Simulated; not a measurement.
## NiAs-type NiBi

Computed with an electronic-structure code (plane waves, PAW, 420 eV cutoff): PBE, scalar-relativistic, collinear spin, Γ-centred 10×10×6 mesh, 0.05 eV Gaussian smearing. The datasets are the program's generated set soft_2.

```
CELL_PARAMETERS angstrom
4.18171 0.00000 0.00000
-2.09086 3.62147 0.00000
0.00000 0.00000 5.24668
ATOMIC_POSITIONS crystal
Ni 0.00000 0.00000 0.00000
Ni 0.00000 0.00000 0.50000
Bi 0.33333 0.66667 0.25000
Bi 0.66667 0.33333 0.75000
```

The structure was built from a prototype; whether the compound forms in it isn't claimed.

Magnetic state: non-magnetic, site spin moments none.

The geometry was relaxed with PBE and stays fixed; the gap of the first row includes a band path, the others are on their meshes. A negative pressure means that the level wants a smaller cell.

| level | k-mesh | gap (eV) | P (GPa) |
| --- | --- | --- | --- |
| PBE | 10×10×6 | metal | 0.0 |
| LDA | 10×10×6 | metal | -7.9 |

Question: Give the gap and the pressure for PBEsol (10×10×6).

Answer: Gap zero (metallic), pressure -5.0 GPa.

**Why the levels differ.**

To first order a pressure P at this geometry moves the equilibrium volume by ΔV/V ≈ P/B0, with B0 = 91 GPa from PBE's equation of state: PBEsol −4.97/91.4 = −5.4 %, about 18.8 Å³/atom; LDA −7.94/91.4 = −8.7 %, about 18.1 Å³/atom (from 19.86). These are estimates, not relaxations, and those over 6 % overshoot where the cell shrinks, since it stiffens.

The pressures rise from LDA over PBEsol to PBE. The gradient terms favour an uneven density and so weaken the binding; PBEsol's are smaller than PBE's, and LDA has none.

No row holds spin–orbit coupling, which matters for elements this heavy.

Pressures are a third of the stress tensor's trace.

Time and hardware: 10 of the runs behind this (inputs of 4 atoms) needed 15 to 74 s of wall time each (median 32 s), on 2 threads of Arm Neoverse V1. Among them: PBEsol single point, 15 s; LDA single point, 16 s; PBE fixed-volume relaxation (7 runs), 29 to 57 s each. Launch command: `dft run input.yaml --threads 2 --pin off --max-ram 2662MiB --backend cpu --events-out ev --progress --plain --runs-dir out`. The times give a sense of scale, and aren't a controlled comparison. The hosts were shared, and the program was a development build.
